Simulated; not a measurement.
# I vacancy in LaI2

Computed with a plane-wave PAW code (scalar-relativistic, PAW set soft_2): PBEsol, no spin polarisation, 420 eV cutoff, k-mesh 3×3×3.

The relaxed host crystal (no gap at this level of theory):

```
La I
1.0
    -1.93995    1.93995    7.04136
     1.93995   -1.93995    7.04136
     1.93995    1.93995   -7.04136
La I
1 2
Direct
  0.00000 0.00000 0.00000
  0.36762 0.36762 0.00000
  0.63238 0.63238 0.00000
```

Supercell of 27 atoms, rows of the matrix [[-1,-1,-3],[1,-2,0],[-2,1,0]] times the cell vectors; I vacancy at (0.368, 0.368, 0.000) in fractions of the cell above. Atoms are relaxed at the host's cell, from a start shaken by 0.03 Å near the defect.

Distances from the empty I site (Å), by shell of the perfect crystal:

| shell | perfect crystal | relaxed, charge 0 |
| --- | --- | --- |
| 4 La | 3.32 | 3.48 |
| 1 I | 3.73 | 3.26 |
| 4 I | 3.88 | 3.76 |

| charge | gap of the cell on the mesh (eV) |
| --- | --- |
| 0 | 0.25 |

Formation energy of the neutral defect: 3.00 eV, taking atoms from and to the elements' standard states (no corrections for gases), so it belongs to those chemical potentials alone.

Caveats: small supercell, so energies and levels can be off by tenths of an eV; one random start near the defect, so other minima are possible.

Wall-clock times, where recorded: PBEsol cell relaxation (2 runs, 3 atoms), 11 to 17 s each; PBEsol single point (27 atoms), 19 s; PBEsol relaxation (26 atoms), 6.1 min. They ran on 8 threads of Arm Neoverse V2. Each time covers all that its run computed. The machines were shared, so the times are rough. The program was a development build.
